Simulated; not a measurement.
## Relaxing nickel (beta-Sn type)

Theory: DFT, PBEsol, plane waves (420 eV) with PAW, scalar-relativistic. (PAW data from PBE, frozen cores regenerated.)

k-point mesh 15×15×10, Fermi-Dirac smearing 0.05 eV, starting moments 0.80, -0.80 μB. Cell and atoms relax.

Starting structure:

```yaml
crystal:
  lattice:
    - [-2.1910720922, 2.1910720922, 1.1963253623]
    - [2.1910720922, -2.1910720922, 1.1963253623]
    - [2.1910720922, 2.1910720922, -1.1963253623]
  atoms:
    - { symbol: Ni, position: [0.0, 0.0, 0.0], spin: 0.8 }
    - { symbol: Ni, position: [0.75, 0.25, 0.5], spin: -0.8 }
hamiltonian:
  xc: pbesol
  pseudopotentials:
    kind: paw
    paw:
      Ni: "pseudopotentials/Ni.paw"
basis:
  ecutwfc: 420
  fft_grid_basis: typed
kpoints:
  mp_grid: { grid: [15, 15, 10], shift: [0, 0, 0] }
magnetization:
  spin_polarized: true
scf:
  occupations: { method: fermi_dirac, width: 0.05 }
relax:
  max_steps: 60
  f_tol: 0.01
  cell: {}
output:
  write_density: true
  write_potential: true
  elf: true
  volumetric_format: npy
```

Question: What cell does the relaxation end in?

Answer: P6_3/mmc (spin ignored) with a = 2.447 Å, c = 4.016 Å (c/a = 1.641); 10.42 Å³ per atom against 11.49 at the start (-9.3 %).

The cell has left the beta-Sn structure type; it ends in P6_3/mmc.

Question: How much energy does the relaxation gain?

Answer: 485.9 meV per atom.

The k-point mesh keeps fewer symmetry operations than the starting structure has, so the cell can leave it.

Question: Which magnetic state does it end in?

Answer: ferromagnetic, net 0.64 μB per atom; moments 0.68 ×2 μB.

Timing: the PBEsol relaxation behind this (2 atoms in its input) took 22 min of wall time on 2 threads of Arm Neoverse V2, with a peak memory of 0.89 GiB. Launch command: `dft run input.yaml --threads 2 --pin off --max-ram 5120MiB --backend cpu --events-out ev --progress --plain --runs-dir out`. The host was shared, and the program was a development build.
